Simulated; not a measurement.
# Nb2O5: the cost of one run

Program: an electronic-structure code. Level of theory: DFT PBE, scalar-relativistic, plane waves, PAW. These are calculated values, not measurements.

## (1) The structure to begin with

The structure is hexagonal, space group P6mm (No. 183). The conventional cell has a = 6.578 Å, b = 6.578 Å, c = 4.003 Å, α = 90.00°, β = 90.00°, γ = 120.00°. Nb (site symmetry 3m) is surrounded by 5 O at 1.80 to 2.20 Å. O (site symmetry 3m) has 2 Nb at 1.80 to 2.20 Å as nearest neighbours. Around O (site symmetry 2mm) lie 2 Nb at 1.91 Å.

As a file:

```cif
data_structure
_symmetry_space_group_name_H-M 'P 1'
_symmetry_Int_Tables_number 1
_cell_length_a 6.5780
_cell_length_b 6.5780
_cell_length_c 4.0026
_cell_angle_alpha 90.000
_cell_angle_beta 90.000
_cell_angle_gamma 120.000
_cell_volume 149.99
loop_
_atom_site_label
_atom_site_type_symbol
_atom_site_fract_x
_atom_site_fract_y
_atom_site_fract_z
_atom_site_occupancy
Nb1 Nb 0.33333 0.66667 0.43670 1
Nb2 Nb 0.66667 0.33333 0.43670 1
O1 O 0.33333 0.66667 0.98703 1
O2 O 0.00000 0.50000 0.49203 1
O3 O 0.50000 0.50000 0.49203 1
O4 O 0.50000 0.00000 0.49203 1
O5 O 0.66667 0.33333 0.98703 1
```

The cell was relaxed beforehand at this level, from a generated guess; it needn't be the stable form of this composition. At a tolerance of 0.02 Å it has space group P6mm (No. 183); it has 21.43 Å³/atom, an uncorrected energy of -2.60 eV/atom over the elements.

## (2) Bands, states and charges

Contents of input.yaml:

```yaml
crystal:
  lattice:
    - [6.5780420359, 0.0, 0.0]
    - [-3.2890210179, 5.6967515102, 0.0]
    - [0.0, 0.0, 4.0025748701]
  atoms:
    - { symbol: Nb, position: [0.3333333333, 0.6666666667, 0.4366953731] }
    - { symbol: Nb, position: [0.6666666667, 0.3333333333, 0.4366953731] }
    - { symbol: O, position: [0.3333333333, 0.6666666667, 0.9870325202] }
    - { symbol: O, position: [0.0, 0.5, 0.4920293245] }
    - { symbol: O, position: [0.5, 0.5, 0.4920293245] }
    - { symbol: O, position: [0.5, 0.0, 0.4920293245] }
    - { symbol: O, position: [0.6666666667, 0.3333333333, 0.9870325202] }
basis:
  ecutwfc: 420
kpoints:
  mp_grid: { grid: [6, 6, 8] }
  band_path:
    path:
      - [[0.0, 0.0, 0.0], [0.5, 0.0, 0.0], [0.33333333, 0.33333333, 0.0], [0.0, 0.0, 0.0], [0.0, 0.0, 0.5], [0.5, 0.0, 0.5], [0.33333333, 0.33333333, 0.5], [0.0, 0.0, 0.5]]
      - [[0.5, 0.0, 0.5], [0.5, 0.0, 0.0]]
      - [[0.33333333, 0.33333333, 0.5], [0.33333333, 0.33333333, 0.0]]
    npoints: 14
hamiltonian:
  xc: pbe
scf:
  occupations: { method: gaussian, width: 0.02 }
  n_extra_bands: 17
output:
  forces: true
  stress: true
  eigenvalues: true
  populations: true
  dos: { projected: true, de: 0.02, nscf_kmesh: { grid: [9, 9, 12] } }
  bader: true
  write_density: true
  write_potential: true
  elf: true
  volumetric_format: npy
```

Command:

```
dft run input.yaml --threads 1 --pin off --max-ram 2560MiB --backend cpu --events-out ev --progress --plain --runs-dir out
```

Q: Estimate wall time and peak memory on 1 thread of Intel Xeon Platinum 8488C (Sapphire Rapids), shared host.

About 2.1 min, with a peak of 0.75 GiB.
